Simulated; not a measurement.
Theory: DFT PBE, scalar-relativistic, plane waves, PAW. All cells share a 420 eV cutoff and Γ-centred k meshes spaced at most about 0.3 Å⁻¹ (about 0.25 or finer for metals, 2π included). No spin polarisation.

All energies are static (0 K, no zero-point motion).

Problem. Order these relaxed structures of LuIn2SiAu2 by energy, lowest first, with the energy over the lowest of them.
A.

Space group R3m:H (No. 160). a = 4.258 Å, b = 4.258 Å, c = 28.814 Å, α = 90.00°, β = 90.00°, γ = 120.00°
```csv
atom,site,symmetry,x,y,z
Lu,3a,3m,0.0000,0.0000,0.2469
In,3a,3m,0.6667,0.3333,0.0661
In,3a,3m,0.0000,0.0000,0.1330
Si,3a,3m,0.3333,0.6667,0.3061
Au,3a,3m,0.6667,0.3333,0.3082
Au,3a,3m,0.3333,0.6667,0.1897
```

B.

Space group R-3m:H (No. 166). a = 5.156 Å, b = 5.156 Å, c = 17.310 Å, α = 90.00°, β = 90.00°, γ = 120.00°
```
atom  site  symmetry       x       y       z
  Lu    3a       -3m  0.0000  0.0000  0.0000
  In    6c        3m  0.0000  0.0000  0.1972
  Si    3b       -3m  0.3333  0.6667  0.1667
  Au    6c        3m  0.3333  0.6667  0.3096
```

C.

Space group P-4m2 (No. 115). a = 4.514 Å, b = 4.514 Å, c = 6.866 Å, α = 90.00°, β = 90.00°, γ = 90.00°
| atom | site | symmetry | x | y | z |
| --- | --- | --- | --- | --- | --- |
| Lu | 1a | -4m2 | 0.0000 | 0.0000 | 0.0000 |
| In | 1c | -4m2 | 0.5000 | 0.5000 | 0.5000 |
| In | 1d | -4m2 | 0.0000 | 0.0000 | 0.5000 |
| Si | 1b | -4m2 | 0.5000 | 0.5000 | 0.0000 |
| Au | 2g | 2mm. | 0.5000 | 0.0000 | 0.7646 |

D.

Space group P-3m1 (No. 164). a = 4.919 Å, b = 4.919 Å, c = 5.966 Å, α = 90.00°, β = 90.00°, γ = 120.00°
```
atom  site  symmetry       x       y       z
  Lu    1b      -3m. 0.0000  0.0000  0.5000
  In    2d       3m. 0.3333  0.6667  0.7840
  Si    1a      -3m. 0.0000  0.0000  0.0000
  Au    2d       3m. 0.3333  0.6667  0.2824
```

Solution. C (0 meV/atom), A (34 meV/atom), D (67 meV/atom), B (82 meV/atom). Counting Au, In or Lu atoms around Si (for each partner element, those within 1.25 times its shortest distance or 1.15 times the sum of covalent radii, where it is the nearest in units of that sum or under 1.3; a plus sign parts groups by distance over the sum of covalent radii): C has Si 8; A has Si 7; D has Si 2+6; B has Si 2+6. All come from invented guesses. The lowest form computed isn't among them: it has space group P-4m2 (No. 115), 21.6 Å³/atom and lies 31 meV/atom below the best shown.

The k mesh leaves some 4 meV/atom of noise in the energy of each metallic cell. These runs have no spin–orbit coupling, which can matter for Au. Cells relaxed within their symmetry can be saddle points. Some candidate types were left out of the draw beforehand, so a known form may be missing.
